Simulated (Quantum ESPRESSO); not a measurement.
# Zr2BAs (P4/mmm) in Quantum ESPRESSO: reference runs

How does Zr2BAs come out in PBE? The cell is run as given.

Program: Quantum ESPRESSO 7.5. These are calculated values, not measurements. Logs are shortened: lines on timing, memory, paths and dates and some standing lists are left out, and cuts for length are marked.

## (1) Starting point

It takes space group P4/mmm (No. 123, tetragonal). Conventional cell: a = 3.295 Å, b = 3.295 Å, c = 6.464 Å, α = 90.00°, β = 90.00°, γ = 90.00°. Zr (site symmetry 4mm) is surrounded by 4 B at 2.74 Å and 1 Zr at 2.90 Å and 4 As at 2.93 Å. B (site symmetry 4/mmm) is surrounded by 8 Zr at 2.74 Å. As (site symmetry 4/mmm) has 8 Zr at 2.93 Å and 2 B at 3.23 Å and 4 As at 3.30 Å as nearest neighbours.

The cell was built by a generator and needn't be a form met in nature.

## (2) Single point, PBE

Input file pw.in:

```
&CONTROL
  calculation = 'scf'
  prefix = 'pwscf'
  outdir = './tmp'
  pseudo_dir = './pseudo'
  tprnfor = .true.
  tstress = .true.
  disk_io = 'nowf'
/
&SYSTEM
  ibrav = 0
  nat = 4
  ntyp = 3
  ecutwfc = 55
  ecutrho = 440
  nbnd = 24
  occupations = 'smearing'
  smearing = 'fd'
  degauss = 0.00367493
/
&ELECTRONS
  conv_thr = 8d-10
  electron_maxstep = 120
  mixing_beta = 0.5
/
ATOMIC_SPECIES
Zr    91.2240 Zr_pbe_v1.uspp.F.UPF
B     10.8100 b_pbe_v1.4.uspp.F.UPF
As    74.9216 As.pbe-n-rrkjus_psl.0.2.UPF
CELL_PARAMETERS angstrom
   3.2950342800    0.0000000000    0.0000000000
   0.0000000000    3.2950342800    0.0000000000
   0.0000000000    0.0000000000    6.4635576800
ATOMIC_POSITIONS crystal
Zr     0.5000000000    0.5000000000    0.2758051500
Zr     0.5000000000    0.5000000000    0.7241948500
B      0.0000000000    0.0000000000    0.5000000000
As     0.0000000000    0.0000000000    0.0000000000
K_POINTS automatic
8 8 4 0 0 0
```

Potentials or basis: SSSP 1.3 efficiency PBE.

Started as:

```bash
OMP_NUM_THREADS=1 pw.x -in pw.in > pw.out
```

pw.out:

```text
This program is part of the open-source Quantum ESPRESSO suite
     for quantum simulation of materials; please cite
[... 9 lines left out ...]
     --------------------
     sticks:   dense  smooth     PW     G-vecs:    dense   smooth      PW
     Sum        1353     673    213                73945    26161    4339

     Using Slab Decomposition

     bravais-lattice index     =            0
     lattice parameter (alat)  =       6.2267  a.u.
     unit-cell volume          =     473.5743 (a.u.)^3
     number of atoms/cell      =            4
     number of atomic types    =            3
     number of electrons       =        32.00
     number of Kohn-Sham states=           24
     kinetic-energy cutoff     =      55.0000  Ry
     charge density cutoff     =     440.0000  Ry
     scf convergence threshold =      8.0E-10
     mixing beta               =       0.5000
     number of iterations used =            8  plain     mixing
     Exchange-correlation= PBE
                           (   1   4   3   4   0   0   0)

     celldm(1)=   6.226712  celldm(2)=   0.000000  celldm(3)=   0.000000
     celldm(4)=   0.000000  celldm(5)=   0.000000  celldm(6)=   0.000000

     crystal axes: (cart. coord. in units of alat)
               a(1) = (   1.000000   0.000000   0.000000 )
               a(2) = (   0.000000   1.000000   0.000000 )
               a(3) = (   0.000000   0.000000   1.961606 )

     reciprocal axes: (cart. coord. in units 2 pi/alat)
               b(1) = (  1.000000  0.000000  0.000000 )
               b(2) = (  0.000000  1.000000  0.000000 )
               b(3) = (  0.000000  0.000000  0.509786 )

     PseudoPot. # 1 for Zr read from file:
     Zr_pbe_v1.uspp.F.UPF
     Pseudo is Ultrasoft + core correction, Zval = 12.0
     Generated by new atomic code, or converted to UPF format
     Using radial grid of  887 points,  6 beta functions with:
                l(1) =   0
                l(2) =   0
                l(3) =   1
                l(4) =   1
                l(5) =   2
                l(6) =   2
     Q(r) pseudized with  6 coefficients,  rinner =    1.200   1.200   1.200
                                                       1.200   1.200

     PseudoPot. # 2 for B  read from file:
     b_pbe_v1.4.uspp.F.UPF
     Pseudo is Ultrasoft + core correction, Zval =  3.0
     Generated by new atomic code, or converted to UPF format
     Using radial grid of  781 points,  4 beta functions with:
                l(1) =   0
                l(2) =   0
                l(3) =   1
                l(4) =   1
     Q(r) pseudized with  8 coefficients,  rinner =    1.100   1.100   1.100

     PseudoPot. # 3 for As read from file:
     As.pbe-n-rrkjus_psl.0.2.UPF
     Pseudo is Ultrasoft + core correction, Zval =  5.0
     Generated using "atomic" code by A. Dal Corso  v.5.0.99 svn rev. 10869
     Using radial grid of 1209 points,  4 beta functions with:
                l(1) =   0
                l(2) =   0
                l(3) =   1
                l(4) =   1
     Q(r) pseudized with 0 coefficients

     atomic species   valence    mass     pseudopotential
     Zr               12.00    91.22400     Zr( 1.00)
     B                 3.00    10.81000     B ( 1.00)
     As                5.00    74.92160     As( 1.00)

     16 Sym. Ops., with inversion, found

   Cartesian axes

     site n.     atom                  positions (alat units)
         1        Zr     tau(   1) = (   0.5000000   0.5000000   0.5410209  )
         2        Zr     tau(   2) = (   0.5000000   0.5000000   1.4205847  )
         3        B      tau(   3) = (   0.0000000   0.0000000   0.9808028  )
         4        As     tau(   4) = (   0.0000000   0.0000000   0.0000000  )

     number of k points=    45  Fermi-Dirac smearing, width (Ry)=  0.0037
                       cart. coord. in units 2pi/alat
        k(    1) = (   0.0000000   0.0000000   0.0000000), wk =   0.0078125
        k(    2) = (   0.0000000   0.0000000   0.1274466), wk =   0.0156250
        k(    3) = (   0.0000000   0.0000000  -0.2548932), wk =   0.0078125
        k(    4) = (   0.0000000   0.1250000   0.0000000), wk =   0.0312500
        k(    5) = (   0.0000000   0.1250000   0.1274466), wk =   0.0625000
        k(    6) = (   0.0000000   0.1250000  -0.2548932), wk =   0.0312500
[... 37 lines left out ...]
        k(   44) = (  -0.5000000  -0.5000000   0.1274466), wk =   0.0156250
        k(   45) = (  -0.5000000  -0.5000000  -0.2548932), wk =   0.0078125

     Dense  grid:    73945 G-vectors     FFT dimensions: (  45,  45,  81)

     Smooth grid:    26161 G-vectors     FFT dimensions: (  30,  30,  60)

     Initial potential from superposition of free atoms

     starting charge      31.9952, renormalised to      32.0000

     negative rho (up, down):  1.197E-01 0.000E+00
     Starting wfcs are   34 randomized atomic wfcs

     Self-consistent Calculation

     iteration #  1     ecut=    55.00 Ry     beta= 0.50
     Davidson diagonalization with overlap
     ethr =  1.00E-02,  avg # of iterations =  2.1

     negative rho (up, down):  1.207E-01 0.000E+00

     total energy              =    -222.65308512 Ry
     estimated scf accuracy    <       0.56435863 Ry

     iteration #  2     ecut=    55.00 Ry     beta= 0.50
     Davidson diagonalization with overlap
     ethr =  1.76E-03,  avg # of iterations =  3.1
[... 78 lines left out ...]
     iteration # 11     ecut=    55.00 Ry     beta= 0.50
     Davidson diagonalization with overlap
     ethr =  7.55E-11,  avg # of iterations =  1.4

     negative rho (up, down):  1.217E-01 0.000E+00

     End of self-consistent calculation

          k = 0.0000 0.0000 0.0000 (  3277 PWs)   bands (ev):

   -36.1225 -36.0428 -14.5506 -13.9580 -13.9580 -13.8802 -13.8802 -13.8255
     0.6411   5.6900   7.2490  11.2678  11.3432  11.8889  11.8889  12.2937
    14.0789  14.1154  14.1154  16.1028  16.3105  16.3105  16.5373  18.1684

          k = 0.0000 0.0000 0.1274 (  3305 PWs)   bands (ev):

   -36.1192 -36.0462 -14.4997 -13.9532 -13.9532 -13.8850 -13.8850 -13.8830
     0.7080   5.1163   8.2556  11.1529  11.3830  12.0985  12.0985  12.1194
    13.6111  13.6111  13.6282  16.1487  16.4840  16.8427  16.8452  16.8452
[... 67 lines left out ...]
          k = 0.0000-0.5000 0.1274 (  3256 PWs)   bands (ev):

   -36.0842 -36.0123 -14.4324 -14.3887 -14.2942 -13.9113 -13.8473 -13.8343
     2.0313   6.6274   7.2173   9.7404   9.7583  12.1487  12.2787  12.5439
    12.6126  13.5898  14.4032  16.1670  16.2036  16.4041  16.9423  17.7115

          k = 0.0000-0.5000-0.2549 (  3252 PWs)   bands (ev):

   -36.0808 -36.0158 -14.3787 -14.3755 -14.3077 -13.9068 -13.8932 -13.8518
     2.0367   6.6251   7.5279   9.1472   9.8718  12.2188  12.6768  12.7017
    12.7318  12.8108  14.8189  15.5705  16.5294  16.6229  17.5076  17.6357

          k = 0.1250 0.1250 0.0000 (  3275 PWs)   bands (ev):

   -36.1122 -36.0330 -14.5295 -14.0227 -14.0132 -13.9391 -13.9315 -13.8133
     0.9666   5.8557   7.7469  10.7389  10.8758  11.3444  12.5875  12.6583
    12.8586  13.5993  14.6219  15.5663  16.0201  16.2145  17.1553  17.6632
[... 55 lines left out ...]
          k = 0.1250-0.5000 0.1274 (  3260 PWs)   bands (ev):

   -36.0792 -36.0076 -14.4239 -14.3784 -14.2848 -13.9727 -13.9052 -13.8279
     2.1487   6.6687   7.4165   9.5794   9.7652  11.3985  12.5217  12.6930
    12.7520  13.3411  14.5755  15.1822  15.6888  17.2887  17.5915  17.7540

          k = 0.1250-0.5000-0.2549 (  3248 PWs)   bands (ev):

   -36.0759 -36.0110 -14.3710 -14.3657 -14.2978 -13.9674 -13.9124 -13.8841
     2.1547   6.6597   7.6626   9.3607   9.7281  11.1515  12.7827  12.9436
    13.0557  13.2535  14.2005  15.1717  15.6024  16.6887  17.1618  17.7901

          k = 0.2500 0.2500 0.0000 (  3248 PWs)   bands (ev):

   -36.0877 -36.0095 -14.4802 -14.1629 -14.1444 -14.0679 -14.0535 -13.7855
     1.7700   6.4058   8.6758   9.4363   9.4470  10.8433  12.6213  12.8642
    13.3137  13.6705  14.2480  14.9964  15.4685  15.7100  17.2071  17.8975
[... 37 lines left out ...]
          k = 0.2500-0.5000 0.1274 (  3264 PWs)   bands (ev):

   -36.0673 -35.9960 -14.4033 -14.3534 -14.2622 -14.1182 -14.0419 -13.8135
     2.4622   6.7705   7.8689   9.1635   9.7267  10.3989  11.7963  12.7584
    13.0850  13.4876  14.8688  15.3369  15.9425  16.3412  17.4954  17.9841

          k = 0.2500-0.5000-0.2549 (  3268 PWs)   bands (ev):

   -36.0640 -35.9994 -14.3525 -14.3421 -14.2738 -14.1109 -14.0495 -13.8688
     2.4726   6.7050   7.9772   9.5484   9.7325   9.8555  12.5303  12.8350
    13.4247  13.6308  13.8241  14.7504  15.4865  15.8322  17.7352  17.9791

          k = 0.3750 0.3750 0.0000 (  3262 PWs)   bands (ev):

   -36.0633 -35.9862 -14.4332 -14.2819 -14.2730 -14.1801 -14.1731 -13.7589
     2.6200   7.0245   8.4324   8.6825   8.9557  10.5219  10.5385  12.4328
    13.4795  14.3971  15.7076  15.9552  16.6210  16.9536  17.1993  17.2260
[... 19 lines left out ...]
          k = 0.3750-0.5000 0.1274 (  3260 PWs)   bands (ev):

   -36.0553 -35.9844 -14.3826 -14.3283 -14.2600 -14.2394 -14.1754 -13.7991
     2.8328   6.9085   8.1758   8.6021   9.7911   9.8739  10.5924  12.4383
    13.5383  14.3709  15.2108  15.5201  16.0388  17.0530  17.5462  18.2705

          k = 0.3750-0.5000-0.2549 (  3256 PWs)   bands (ev):

   -36.0520 -35.9877 -14.3338 -14.3182 -14.2510 -14.2497 -14.1845 -13.8524
     2.8571   6.6802   8.2791   8.8196   9.6429   9.8345  11.6326  12.4079
    13.5380  13.6275  14.4014  15.0867  15.9761  16.6103  17.8739  18.0123

          k =-0.5000-0.5000 0.0000 (  3284 PWs)   bands (ev):

   -36.0532 -35.9766 -14.4145 -14.3255 -14.3255 -14.2220 -14.2220 -13.7482
     2.9759   7.8164   8.0770   8.0770   8.4059  10.4297  10.4297  11.5608
    14.3174  14.3174  15.5887  16.9353  17.7234  17.8037  17.9367  18.1403

          k =-0.5000-0.5000 0.1274 (  3228 PWs)   bands (ev):

   -36.0503 -35.9796 -14.3739 -14.3178 -14.3178 -14.2299 -14.2299 -13.7932
     3.0099   7.0221   8.2172   8.2172   9.6991  10.1295  10.1295  12.0693
    13.8886  14.6757  14.6757  15.6521  17.6114  17.6114  17.7402  17.9188

          k =-0.5000-0.5000-0.2549 (  3272 PWs)   bands (ev):

   -36.0471 -35.9829 -14.3258 -14.3083 -14.3083 -14.2396 -14.2396 -13.8455
     3.0459   6.6475   8.4011   8.4011   9.8047   9.8047  11.3027  12.0398
    13.4572  13.5749  15.1025  15.1025  17.0101  17.0101  17.7613  17.8966

     the Fermi energy is    12.7857 ev

!    total energy              =    -222.95084984 Ry
     estimated scf accuracy    <          3.7E-10 Ry
     smearing contrib. (-TS)   =      -0.00310126 Ry
     internal energy E=F+TS    =    -222.94774858 Ry

     The total energy is F=E-TS. E is the sum of the following terms:
     one-electron contribution =     -34.39829289 Ry
     hartree contribution      =      30.93861428 Ry
     xc contribution           =     -47.63907909 Ry
     ewald contribution        =    -171.84899087 Ry

     convergence has been achieved in  11 iterations

     negative rho (up, down):  1.217E-01 0.000E+00

     Forces acting on atoms (cartesian axes, Ry/au):

     atom    1 type  1   force =     0.00000000    0.00000000   -0.01210876
     atom    2 type  1   force =     0.00000000    0.00000000    0.01210876
     atom    3 type  2   force =     0.00000000    0.00000000    0.00000000
     atom    4 type  3   force =     0.00000000    0.00000000    0.00000000

     Total force =     0.017124     Total SCF correction =     0.000053

     Computing stress (Cartesian axis) and pressure

     negative rho (up, down):  1.217E-01 0.000E+00
          total   stress  (Ry/bohr**3)                   (kbar)     P=      -66.14
  -0.00035332   0.00000000   0.00000000          -51.98        0.00        0.00
   0.00000000  -0.00035332   0.00000000            0.00      -51.98        0.00
   0.00000000   0.00000000  -0.00064221            0.00        0.00      -94.47

=------------------------------------------------------------------------------=
   JOB DONE.
=------------------------------------------------------------------------------=
```

It took 46 s on 1 thread of Intel Xeon Platinum 8488C (Sapphire Rapids), shared host; peak memory 0.35 GiB.

What came out:

```yaml
Free_energy: -3033.4008 eV
Pressure: -6.6 GPa
Largest_force: 0.311 eV/Å
Band_gap_on_the_k_mesh: none (metal or under the smearing width)
```

Forces on the atoms (eV/Å):
```
Zr   0.000  0.000 -0.311
Zr   0.000  0.000  0.311
B    0.000  0.000  0.000
As   0.000  0.000  0.000
```

Levels at points of the mesh, in eV from the Fermi level:
```csv
k point,band 14,band 15,band 16,band 17,band 18,band 19
"(0.00, 0.00, 0.00)",-0.90,-0.90,-0.49,1.29,1.33,1.33
"(0.00, 0.00, -0.50)",-0.95,-0.26,-0.26,0.18,0.18,0.81
"(0.00, -0.50, 0.00)",-0.96,-0.82,-0.51,0.09,1.39,1.66
"(0.00, -0.50, -0.50)",-0.57,-0.11,-0.08,-0.05,0.03,2.03
"(-0.50, -0.50, 0.00)",-2.36,-2.36,-1.22,1.53,1.53,2.80
"(-0.50, -0.50, -0.50)",-2.98,-1.48,-0.75,0.67,0.79,2.32
```
